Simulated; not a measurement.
# TiSi8Mo3: balancing the decomposition

Method: DFT PBE, scalar-relativistic, plane waves, PAW. All cells share a 420 eV cutoff and Γ-centred k meshes spaced at most about 0.3 Å⁻¹ (about 0.25 or finer for metals, 2π included). No spin polarisation.

Energies over the elements count from the elements' standard structures at the same level, with no fitted energy shifts.

These are static total energies at zero pressure.

A trial structure of TiSi8Mo3 (reached from: Ti/Mo ordered on a cell of Si2Mo; relaxed: space group Cmmm (No. 65), a = 4.567 Å, b = 7.928 Å, c = 9.100 Å) has a formation energy of -0.471 eV/atom. At its composition the lowest mixture among the elements and 14 reference phases computed alike (others may be missing) consists of these:

| phase | source | ΔE_f (eV/atom) |
| --- | --- | --- |
| Si2Mo (I4/mmm) | COD | -0.494 |
| TiSi2 (Cmcm) | Materials Project | -0.566 |

Problem. Write the balanced decomposition and find its energy per atom, per formula unit and per mole of formula units.

Solution. Balancing Ti, Si and Mo gives TiSi8Mo3 → 3 Si2Mo + TiSi2. The left side holds 12 atoms, and the products take 9/12 (Si2Mo) and 3/12 (TiSi2) of them. The mixture therefore lies at 9/12 × (-0.494) + 3/12 × (-0.566) = -0.512 eV/atom. The reaction energy is -0.512 − (-0.471) = -0.041 eV/atom. Times 12 atoms that is -0.492 eV per TiSi8Mo3, and times 96.485 it is -47 kJ per mole of TiSi8Mo3. Decomposition is downhill, so the trial structure is unstable against this mixture.
